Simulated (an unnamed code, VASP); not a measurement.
## MgZn2O3 in VASP and in the unnamed code

The input INCAR:

```
ALGO = Normal ; EDIFF = 1E-6
ENCUT = 520 ; GGA = PE
ISIF = 2 ; ISMEAR = 0
LASPH = T ; LCHARG = F
LREAL = F ; LWAVE = F
NBANDS = 31 ; NELM = 100
PREC = Accurate ; SIGMA = 0.1
```

KPOINTS

```
k-points
0
Gamma
  6 6 4
```

The input POSCAR:

```
MgZn2O3
1.0
    4.3363179200      0.0000000000      0.0000000000
   -2.1681589600      3.7553614800      0.0000000000
    0.0000000000      0.0000000000      5.0682659600
Mg Zn O
1 2 3
Direct
    0.0000000000      0.0000000000      0.9601736300
    0.3333333300      0.6666666700      0.3103406800
    0.6666666700      0.3333333300      0.3103406800
    0.0000000000      0.0000000000      0.3949210800
    0.3333333300      0.6666666700      0.7940848300
    0.6666666700      0.3333333300      0.7940848300
```

Input for the unnamed code:

```yaml
crystal:
  lattice:
    - [4.33631792, 0.0, 0.0]
    - [-2.16815896, 3.75536148, 0.0]
    - [0.0, 0.0, 5.06826596]
  atoms:
    - { symbol: Mg, position: [0.0, 0.0, 0.96017363] }
    - { symbol: Zn, position: [0.33333333, 0.66666667, 0.31034068] }
    - { symbol: Zn, position: [0.66666667, 0.33333333, 0.31034068] }
    - { symbol: O, position: [0.0, 0.0, 0.39492108] }
    - { symbol: O, position: [0.33333333, 0.66666667, 0.79408483] }
    - { symbol: O, position: [0.66666667, 0.33333333, 0.79408483] }
basis:
  ecutwfc: 420
kpoints:
  mp_grid: { grid: [6, 6, 4] }
hamiltonian:
  xc: pbe
scf:
  occupations: { method: gaussian, width: 0.1 }
  lower_state_search: "off"
output:
  forces: true
  stress: true
  eigenvalues: true
```

Alike in both runs: task single point; functional PBE; k mesh 6 × 6 × 4; occupations gaussian, width 0.1 eV; no spin polarisation.

```csv
,VASP,unnamed code
version,VASP 6.6.1,unnamed code
potentials or method,"VASP PAW PBE potentials, release 64 (Mg, Zn, O)","scalar-relativistic, plane waves, PAW"
plane-wave cutoff (eV),520,420
valence electrons in the cell,44,52
```

The unnamed code gave:

- gap on the k mesh at the Fermi level (eV): none
- pressure (GPa): -14.7
- largest component of the traceless stress (GPa): 13.68
- rms of the force components (eV/Å): 0.942

Problem. What did VASP give for the same quantities?

Solution. gap on the k mesh at the Fermi level (eV): none; pressure (GPa): -14.7; largest component of the traceless stress (GPa): 13.72; rms of the force components (eV/Å): 0.941.

Atom by atom the forces differ by 0.006 eV/Å (rms over components). A gap of «none» marks a metal or a gap that the smearing closes. The two sets of potentials don't hold the same shells in valence.

Caveats: forces of over 1 eV/Å show positions far from the minimum, so gaps and moduli don't describe the material at rest.

Time and hardware:

- unnamed code: 7.2 s of wall time on 1 thread of an AMD EPYC 7R43 (Zen 3), started by `dft run input.yaml --threads 1 --pin off --max-ram 2560MiB --backend cpu --events-out ev --progress --plain --runs-dir out`.

Each run was timed once on a shared host, so it is rough. A run may also have computed things that aren't shown. The unnamed code was a development build.
